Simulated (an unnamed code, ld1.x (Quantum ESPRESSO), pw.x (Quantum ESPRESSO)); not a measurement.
# Rb (Z = 37): does the TM potential hold in the solid?

| Quantity | Value |
| --- | --- |
| Element | rubidium (Rb) |
| Generator | ld1.x (Quantum ESPRESSO) 7.5 |
| Type | norm-conserving Troullier–Martins (Kleinman–Bylander form) |
| Functional | PBE |
| Relativity | scalar-relativistic |
| Frozen core | [Kr] |
| Valence charge | 1 |
| Reference configuration | 5s1 5p0 |
| Partial waves | 5s (bound): rc 4.05 bohr; 5p (bound, empty): rc 3.60 bohr; 4d channel at -0.1 Ry: rc 3.75 bohr |
| Local potential | all-electron potential smoothed inside 3.60 bohr (lloc = -1) |
| Core correction | none |

Crystal test: fcc Rb in pw.x 7.5, no spin, 8³ k-points, Fermi–Dirac smearing 0.01 Ry, cutoffs 35/140 Ry. The lattice is a test structure that the element need not adopt, and mesh and smearing are coarse.

pw.x input:

```
&control
  calculation='scf', prefix='x', pseudo_dir='./', outdir='./tmp', tstress=.true., disk_io='none'
/
&system
  ibrav=0, nat=1, ntyp=1, ecutwfc=35, ecutrho=140, nbnd=7,
  occupations='smearing', smearing='fd', degauss=0.01
/
&electrons
  conv_thr=1e-09, mixing_beta=0.4, electron_maxstep=70
/
ATOMIC_SPECIES
Rb 1.0 Rb.UPF
CELL_PARAMETERS angstrom
  0.00000000 3.58444938 3.58444938
  3.58444938 0.00000000 3.58444938
  3.58444938 3.58444938 0.00000000
ATOMIC_POSITIONS crystal
Rb 0.0000 0.0000 0.0000
K_POINTS automatic
8 8 8 0 0 0
```

```bash
pw.x < Rb.scf.in > Rb.scf.out
```

How does the run end?

It converges; the pressure is 0.09 GPa against -0.00 GPa from all-electron LAPW. This is a poor potential for the solid. The logarithmic derivative shows an extra or strongly shifted pseudo pole above the reference energy (s near 0.33 Ry). The log shows:

```
     scf convergence threshold =      1.0E-09
     Exchange-correlation= PBE
     number of k points=    29  Fermi-Dirac smearing, width (Ry)=  0.0100
     iteration #  1     ecut=    35.00 Ry     beta= 0.40
     total energy              =      -0.35416298 Ry
     estimated scf accuracy    <       0.00028108 Ry
     iteration #  2     ecut=    35.00 Ry     beta= 0.40
     total energy              =      -0.35430072 Ry
     estimated scf accuracy    <       0.00011259 Ry
     iteration #  3     ecut=    35.00 Ry     beta= 0.40
     total energy              =      -0.35432078 Ry
     estimated scf accuracy    <       0.00000012 Ry
     iteration #  4     ecut=    35.00 Ry     beta= 0.40
     c_bands:  1 eigenvalues not converged
     total energy              =      -0.35432111 Ry
     estimated scf accuracy    <       0.00000003 Ry
     iteration #  5     ecut=    35.00 Ry     beta= 0.40
     total energy              =      -0.35432148 Ry
     estimated scf accuracy    <       0.00000006 Ry
     iteration #  6     ecut=    35.00 Ry     beta= 0.40
     total energy              =      -0.35432167 Ry
     estimated scf accuracy    <          2.0E-09 Ry
     iteration #  7     ecut=    35.00 Ry     beta= 0.40
     total energy              =      -0.35432168 Ry
     estimated scf accuracy    <          1.9E-09 Ry
     iteration #  8     ecut=    35.00 Ry     beta= 0.40
     the Fermi energy is    -0.3967 ev
!    total energy              =      -0.35432168 Ry
     estimated scf accuracy    <          2.6E-11 Ry
     smearing contrib. (-TS)   =      -0.00416230 Ry
     The total energy is F=E-TS. E is the sum of the following terms:
     one-electron contribution =       0.21745601 Ry
     hartree contribution      =       0.00128227 Ry
     xc contribution           =      -0.23046283 Ry
     ewald contribution        =      -0.33843482 Ry
     convergence has been achieved in   8 iterations
          total   stress  (Ry/bohr**3)                   (kbar)     P=        0.92
     Message from routine punch:
     Nothing written, as per user request (disk_io='none')
```

Time and hardware: one of the runs behind this took 0.94 s of wall time on one thread of Arm Neoverse V1. The host was shared with other jobs.
